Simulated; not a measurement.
A single-point calculation of B2O3 (corundum) with the program, at the level r2SCAN+rVV10. Cell and atoms come from a relaxation with r2SCAN+rVV10.

```yaml
crystal:
  lattice:
    - [2.175060116, 1.2557715434, 5.8893732756]
    - [-2.175060116, 1.2557715434, 5.8893732756]
    - [0.0, -2.5115430871, 5.8893732755]
  atoms:
    - { symbol: B, position: [0.9152462933, 0.9152462933, 0.9152462933] }
    - { symbol: B, position: [0.4152462933, 0.4152462933, 0.4152462933] }
    - { symbol: B, position: [0.0847537067, 0.0847537067, 0.0847537067] }
    - { symbol: B, position: [0.5847537067, 0.5847537067, 0.5847537067] }
    - { symbol: O, position: [0.3737801772, 0.1262198228, 0.75] }
    - { symbol: O, position: [0.1262198228, 0.75, 0.3737801772] }
    - { symbol: O, position: [0.6262198228, 0.8737801772, 0.25] }
    - { symbol: O, position: [0.25, 0.6262198228, 0.8737801772] }
    - { symbol: O, position: [0.8737801772, 0.25, 0.6262198228] }
    - { symbol: O, position: [0.75, 0.3737801772, 0.1262198228] }
kpoints:
  mp_grid: { grid: [8, 8, 8] }
  band_path:
    path:
      - [0.0, 0.0, 0.0]
      - [0.5, 0.5, 0.5]
      - [0.8030229204, 0.1969770796, 0.5]
      - [0.5, -0.1969770796, 0.1969770796]
      - [0.5, 0.0, 0.0]
      - [0.3484885398, -0.3484885398, 0.0]
      - [0.6515114602, 0.0, 0.3484885398]
      - [0.5, 0.0, 0.5]
    npoints: 1
hamiltonian:
  xc: r2scan
  dispersion: rvv10
scf:
  occupations: { method: fermi_dirac, width: 0.03 }
  n_extra_bands: 6
output:
  forces: true
  stress: true
  eigenvalues: true
```

In the abridged output below, numbers in square brackets stand for lines, or ends of lines, that were taken out.
```
scf.n_extra_bands = 6 over 24 filled bands (N_el = 48.0): the run solves 30 bands
Functional definition: r2SCAN+rVV10
Crystal: 10 atoms, lattice volume = 96.517 Å³
Basis set: ecut = 500 eV, 2415 PW (Γ), FFT grids on a1−a3, a2−a3, a3
Symmetry: 12 space group operations
Space group: R-3c (ITA 167)
k-points: 65 of 512
rVV10 density: all electrons in the spheres
NSCF: frozen V_eff on 8 k-points
SCF converged after 7 iterations
Free energy (F): -4044.908028 eV
[1]
--- Per-component energies (eV) ---
  E_band       = -274.766318
  E_kinetic    = 1262.338050
  E_local      = -2877.912251
  E_nonlocal   = 332.843269
  E_hartree    = 996.434140
  E_xc         = -558.897224
  E_vxc        = -794.133123
  E_paw        = -1286.970548
  E_vpaw       = -241.582866
  E_vtau       = 50.809630
  E_ewald      = -1912.482781
  E_core_change = -0.265414
--- Stress (GPa, compression-positive) ---
       -0.001779       0.000000       0.000000
        0.000000      -0.001779       0.000000
        0.000000       0.000000      -0.002459
  P = ⅓ Tr σ = -0.0020 GPa (-0.020 kbar)
--- Band table (eV; the first three rows and the last of 65) ---
[2]
```

The rows of the band table are 0: (0, 0, 0) = Γ, 1: (0, 0, 1/8), 2: (0, 0, 1/4), 64: (-1/2, -1/2, -1/2) = T.

**Question.** What stood in the gaps? They hold the Fermi energy and the band table.

**Answer.**
```
[1]
Fermi energy:    4.466539 eV
[2]
  k-point 0: bands = […, 1.0726, 1.0726, 1.3217, 1.3217, 1.3280, 1.3280, 7.1319, 8.8312, 8.9202, 13.3400, …]
  k-point 1: bands = […, 0.9013, 1.0158, 1.0701, 1.1749, 1.2811, 1.2957, 7.4172, 9.0818, 9.0882, 13.1499, …]
  k-point 2: bands = […, 0.6461, 0.7807, 0.9822, 1.1717, 1.3069, 1.3218, 8.1332, 9.4769, 9.7637, 12.6222, …]
  k-point 64: bands = […, 1.0541, 1.0541, 1.2127, 1.2127, 1.2127, 1.2127, 7.8541, 7.8541, 11.0447, 11.0447, …]
```
Only the leading digits can be foreseen; the rest is this run's record.

Run as `dft run input.yaml --threads 4 --pin off --max-ram 4608MiB --backend cpu --events-out ev --progress --plain --runs-dir out`. Wall time 12 s on 4 threads of Intel(R) Xeon(R) Platinum 8259CL CPU @ 2.50GHz (Skylake/Cascade Lake), with other jobs on the host, load about 0.5 per core; peak host memory 0.83 GiB.

The calculation is spin-unpolarised, and the structure need not be a phase that has been made.
